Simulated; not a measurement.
# Computed Hubbard U of GdAg under several protocols (linear response)

```xyz
2
Lattice="3.6600 0.0000 0.0000 0.0000 3.6600 0.0000 0.0000 0.0000 3.6600" Properties=species:S:1:pos:R:3 pbc="T T T"
Gd    0.0000    0.0000    0.0000
Ag    1.8300    1.8300    1.8300
```

Plane waves and PAW, scalar-relativistic (no spin–orbit coupling), 8×8×8 k-mesh, space group Pm-3m; spin: collinear, parallel start. U acts on the Gd 4f shell and is computed by perturbation theory on the q mesh given, once.

Task: Which U does each protocol give?

Result: 
| functional | mode | start | q mesh | projectors | cutoff (eV) | U (eV) | occupation in the last response cycle | gap with U | largest moment with U (μB) |
| --- | --- | --- | --- | --- | --- | --- | --- | --- | --- |
| PBE | one shot | U = 0 | 2×2×2 | all electron orthogonalised atomic | 420 | Gd 4f: 4.72 | 7.14 | zero (metallic on this mesh) | 7.13 |
| PBE | one shot | U = 0 | 2×2×2 | atomic | 420 | Gd 4f: 3.96 | 7.17 | zero (metallic on this mesh) | 7.13 |

U is the difference of the inverse responses of the shell's occupation to a shift of its level, χ0⁻¹ − χ⁻¹. For the run that gives 3.96 eV: 1/(-0.4383) − 1/(-0.1602) = -2.28 + 6.24 = 3.96 eV. χ0 is the response at fixed potentials; the self-consistent χ is smaller in size, because the electrons' repulsion opposes the change. With all else alike, changing the projectors from all electron orthogonalised atomic to atomic moves U by -0.76 eV. The values for Gd 4f spread over 0.8 eV, so a U holds for its own projectors and protocol alone. Of 5 runs of this kind 3 are left out: 2 didn't converge, 1 repeats the settings of a row above.

Caveats: filled bands differ between k-points; near a full or half-full shell U depends strongly on the state from which it is measured; only parallel moments were run, and the real order may differ; the q mesh wasn't varied.

Both projector sets describe the same Gd ion, essentially trivalent with a half-filled 4f shell, yet they give U values of 4.72 and 3.96 eV. The 4f occupations differ far less, at 7.14 and 7.17, so the disagreement lies in how the counted charge responds rather than in the state itself. Because U is built from inverses of small responses, modest changes in how the projectors divide 4f tails and overlapping neighbour charge can probably shift it appreciably.

The moment is 7.13 μB in both cases, as expected when exchange splitting leaves the majority 4f states filled and the minority ones empty. The small excess over the pure spin value of the half-filled shell probably comes from Gd 5d electrons polarised by the 4f spin. Metallic behaviour is equally natural, since broad Gd 5d and Ag sp states can carry the conduction. Neither property therefore discriminates between the two U values; the energies of the filled and empty 4f levels would be a more sensitive test.

Timing: two timed runs behind this (inputs of 2 atoms) needed 17 s of wall time each, on 4 threads of Intel Xeon 6975P-C (Granite Rapids). Launch command: `dft run input.yaml --threads 4 --pin off --max-ram 6144MiB --backend cpu --events-out ev --progress --plain --runs-dir out`. The hosts were shared, so the times are rough. The program was a development build.
